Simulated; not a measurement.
Method: DFT PBE, scalar-relativistic, plane waves, PAW. All cells share a 420 eV cutoff and Γ-centred k meshes spaced about 0.3 Å⁻¹ or finer (0.25 for metals, 2π included). No spin polarisation.

Relaxed structures of LuSi2N, with energies over the first row. Coordination counts Lu or Si atoms around N (for each partner element, those within 1.25 times its shortest distance or 1.15 times the sum of covalent radii, where it is the nearest in units of that sum or under 1.3).

```json
{"#": "1", "form": "Cmc2_1", "sites": "Lu 4a; Si 4a, 4a; N 4a", "V (Å³/atom)": "16.8", "coordination": "N 4", "ΔE (meV/atom)": "0"}
{"#": "2", "form": "P-3m1", "sites": "Lu 2d; Si 2c, 2d; N 2d", "V (Å³/atom)": "16.6", "coordination": "N 5", "ΔE (meV/atom)": "12"}
```

A further structure, relaxed alike:

```cif
data_structure
_symmetry_space_group_name_H-M 'P 1'
_symmetry_Int_Tables_number 1
_cell_length_a 3.3289
_cell_length_b 3.3289
_cell_length_c 5.9012
_cell_angle_alpha 90.000
_cell_angle_beta 90.000
_cell_angle_gamma 90.000
_cell_volume 65.39
loop_
_atom_site_label
_atom_site_type_symbol
_atom_site_fract_x
_atom_site_fract_y
_atom_site_fract_z
_atom_site_occupancy
Lu1 Lu 0.50000 0.50000 0.65572 1
Si1 Si 0.00000 0.00000 0.29761 1
Si2 Si 0.50000 0.50000 0.14936 1
N1 N 0.00000 0.00000 0.60541 1
```

Question: Place it among the others.

Answer: It is the highest, 53 meV/atom above row 1, with space group P4mm (No. 99) and 16.3 Å³/atom. Counting Lu or Si atoms around N, this cell has N 5 and row 1 has N 4. This cell holds Si–Si nets (shortest 2.51 Å); row 1 holds Si–Si chains (shortest 2.37 Å). Around Lu lie 4 N at 2.37 Å, 2 Si at 2.91–2.99 Å and 4 Si at 3.16 Å; Si on its first site has 1 N at 1.82 Å, 4 Si at 2.51 Å and 4 Lu at 3.16 Å; around Si on its second site lie 4 Si at 2.51 Å and 2 Lu at 2.91–2.99 Å; N has 1 Si at 1.82 Å and 4 Lu at 2.37 Å.

The k mesh leaves some 4 meV/atom of noise in the energy of each metallic cell. With atoms moved at random, the further cell (by 26 meV/atom) fell into a lower structure and row 1 and row 2 came back.

Wall time of the runs, where recorded: PBE cell relaxation (3 runs, 4 to 8 atoms), 43 s to 2.8 min each on one thread; PBE phonon run, 16 min on 3 threads. They ran on Intel Xeon 6975P-C (Granite Rapids). Launch command of the longest: `dft run input.yaml --threads 3 --pin off --max-ram 7680MiB --backend cpu --events-out ev --progress --plain --runs-dir out`. The times give a sense of scale, and aren't a controlled comparison. The hosts were shared with other jobs. The program was a development build.
